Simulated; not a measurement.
# Structures of LiW3: which is lowest?

Plane-wave DFT with scalar-relativistic PAW potentials, cutoff 420 eV, Γ-centred meshes chosen by cell and gap, Gaussian smearing with energies taken to zero width. Every cell was relaxed (cell and atoms) in a run of its own, within the symmetry of its start. Functional: PBE.

Relaxed structures (starts from databases or built by putting these elements on another compound's sites):
A. Fm-3m, 4 atoms in the computed cell, a = 6.250 Å; sites (symmetry × multiplicity) Li m-3m × 4, W -43m × 8 + m-3m × 4; start: built
B. Pm-3m, 4 atoms in the computed cell, a = 3.929 Å; sites (symmetry × multiplicity) Li m-3m × 1, W 4/mm.m × 3; start: built
C. C2/m, 4 atoms in the computed cell, a = 7.839 Å, b = 4.295 Å, c = 4.303 Å, β = 122.5°; sites (symmetry × multiplicity) Li 2/m × 2, W 2/m × 2 + m × 4; start: built

Task: Rank them by energy. Could pressure change the order?

Result:
| structure | group | E − E(lowest) (meV/atom) | V (Å³/atom) | gap on mesh (eV) |
| --- | --- | --- | --- | --- |
| C | C2/m | 0.0 | 15.27 | 0.00 |
| A | Fm-3m | 6.0 | 15.26 | 0.00 |
| B | Pm-3m | 23.0 | 15.16 | 0.00 |

C is lowest, 6 meV/atom under A. The two lowest differ in volume by under 3 %, too little for a first-order estimate of what pressure does to that pair (other pairs aren't weighed here); with rigid cells even 3 % in favour of the higher one would need about 2 GPa. Other structures may lie lower than all of these, and vibrations aren't counted.

Spin-orbit coupling is left out, which matters for the bands of heavy elements.

Run times: 3 timed runs behind this (PBE cell relaxation; inputs of 4 atoms) took 29 s to 4.7 min of wall time each, on one thread of Intel Xeon Platinum 8375C (Ice Lake). Launch command: `dft run input.yaml --threads 1 --pin off --max-ram 2560MiB --backend cpu --events-out ev --progress --plain --runs-dir out`. The hosts were shared, and the program was a development build.
